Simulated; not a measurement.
Be6S: from a guess to a relaxed structure

The calculation used DFT PBE, scalar-relativistic, plane waves, PAW. Cutoff 420 eV, Gaussian smearing, Γ-centred meshes. Cell and atoms relax first on a coarse mesh, the cell is then made exact in the group found at 0.06 to 0.08 Å, and last on a converged mesh; the steps can't lower the symmetry of their start. No spin polarisation.

Recipe of this trial structure of Be6S: species swapped into a database cell of TeF6 (R-3, No. 148), with S on the Te sites and Be on the F sites. Lengths were set from tabulated atomic sizes, so they are only a guess.

```
CELL_PARAMETERS angstrom
2.16668 1.25093 3.97469
-2.16668 1.25093 3.97469
0.00000 -2.50186 3.97469
ATOMIC_POSITIONS crystal
Be 0.37179 0.08436 0.77414
Be 0.08436 0.77414 0.37179
Be 0.22586 0.62821 0.91564
Be 0.91564 0.22586 0.62821
Be 0.62821 0.91564 0.22586
Be 0.77414 0.37179 0.08436
S 0.00000 0.00000 0.00000
```

The zero of energy is the elements' standard structures at the same level; no fitted shifts are applied.

Question: Where does the relaxation end?

Answer: The symmetry stays R-3 (No. 148). The volume per atom grows by 12.4 %, from 9.2 to 10.4 Å³. The shortest distance goes from 1.59 Å (Be–S) to 2.23 Å (Be–Be). The ratio c/a of the conventional cell changes by a factor of 1.59. Conventional cell: a = 3.862 Å, c = 16.866 Å. Be has 9 Be at 2.23–2.24 Å and 1 S at 2.30 Å; around S lie 6 Be at 2.30 Å.

```
CELL_PARAMETERS angstrom
1.93118 1.11497 5.62194
-1.93118 1.11497 5.62194
0.00000 -2.22993 5.62194
ATOMIC_POSITIONS crystal
Be 0.44682 0.11252 0.77833
Be 0.11252 0.77833 0.44682
Be 0.22167 0.55318 0.88748
Be 0.88748 0.22167 0.55318
Be 0.55318 0.88748 0.22167
Be 0.77833 0.44682 0.11252
S 0.00000 0.00000 0.00000
```

Question: How does it come out in energy, and is it a metal?

Answer:

- Energy over the elements: +0.19 eV/atom
- Gap on the 12×12×12 mesh of the 7-atom cell: 0 eV (a metal)

A positive value: parting into the elements would lower its energy.

The last run used Gaussian smearing of 0.10 eV. The reference form of S is held partly by dispersion forces, which this level lacks. Symmetry constrained the relaxation, so the result can be a saddle point. Another cell of the same search, in C222, lies 170 meV/atom lower, so this cell isn't the stable form at this level.

Timing: 3 of the runs behind this (PBE cell relaxation; inputs of 7 atoms) took 63 s to 3.9 min of wall time each, on one thread of Intel Xeon at 2.5 GHz (Skylake/Cascade Lake). Launch command: `dft run input.yaml --threads 1 --pin off --max-ram 2560MiB --backend cpu --events-out ev --progress --plain --runs-dir out`. The hosts were shared, and the program was a development build.
